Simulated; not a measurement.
WSe2 as a single layer and stacked, in a PAW code: the sheet was relaxed with r2SCAN, the bulk with r2SCAN+rVV10. (Simulation; spin polarisation is off.)

- 2H monolayer: the sheet's in-plane cell has a = 3.314 Å, b = 3.314 Å (γ = 120.0°), and its outermost atoms lie 3.32 Å apart along the normal. W has 6 Se at 2.53 Å; Se has 3 W at 2.53 Å.
- 2H-MoS2 type: space group P6_3/mmc (No. 194), hexagonal; a = 3.300 Å, c = 13.149 Å in the conventional setting, 20.66 Å³ an atom. W has 6 Se at 2.53 Å; Se has 3 W at 2.53 Å.

Bulk gaps (eV; d direct, i indirect): 2H-MoS2 type: PBE 1.04 i (Γ → K–Γ (0.50)), r2SCAN 1.14 i (Γ → K–Γ (0.46)), HSE06 1.50 i (Γ → K–Γ (0.46)), PBE0 2.15 i (Γ → K–Γ (0.46)).

**Question.** What happens to the gap in the single layer?

**Answer.** PBE 1.53 d (K), r2SCAN 1.64 d (K), HSE06 1.99 d (K), PBE0 2.64 d (K) eV. With PBE that is +0.49 eV against 2H-MoS2 type. With r2SCAN that is +0.50 eV against 2H-MoS2 type. With HSE06 that is +0.49 eV against 2H-MoS2 type. With PBE0 that is +0.49 eV against 2H-MoS2 type.

**Question.** How does the in-plane lattice length compare?

**Answer.** 3.314 Å in the sheet, 3.300 Å in 2H-MoS2 type (the functionals differ).

Spin-orbit coupling is left out, which matters wherever the heavy atoms make up the band edges.

Where an edge lies off the special points, it is a point of the mesh or the k point where a search put PBE's edge or least direct gap, reused for the other functionals, whose own edges may lie a little apart; PBE's own value is read along its path and can be a few hundredths of an eV high.

The meshes of the hybrids are coarse, so their gaps aren't converged to the digits shown.

Cost: 13 timed runs behind this (inputs of 3 to 6 atoms) took 5.2 to 94 s of wall time each (median 42 s), on 2 to 4 threads of AMD EPYC 7R13 (Zen 3) or Arm Neoverse V2, plus one NVIDIA H100 GPU for 4 of the runs. Of these: PBE band structure (2 runs), 5.2 to 10 s each on 2 to 4 threads; PBE0 single point (2 runs), 47 to 94 s each on 2 to 4 threads, plus one NVIDIA H100 GPU for one of the runs. This isn't a like-for-like benchmark. The hosts were shared with other jobs. The program was a development build.
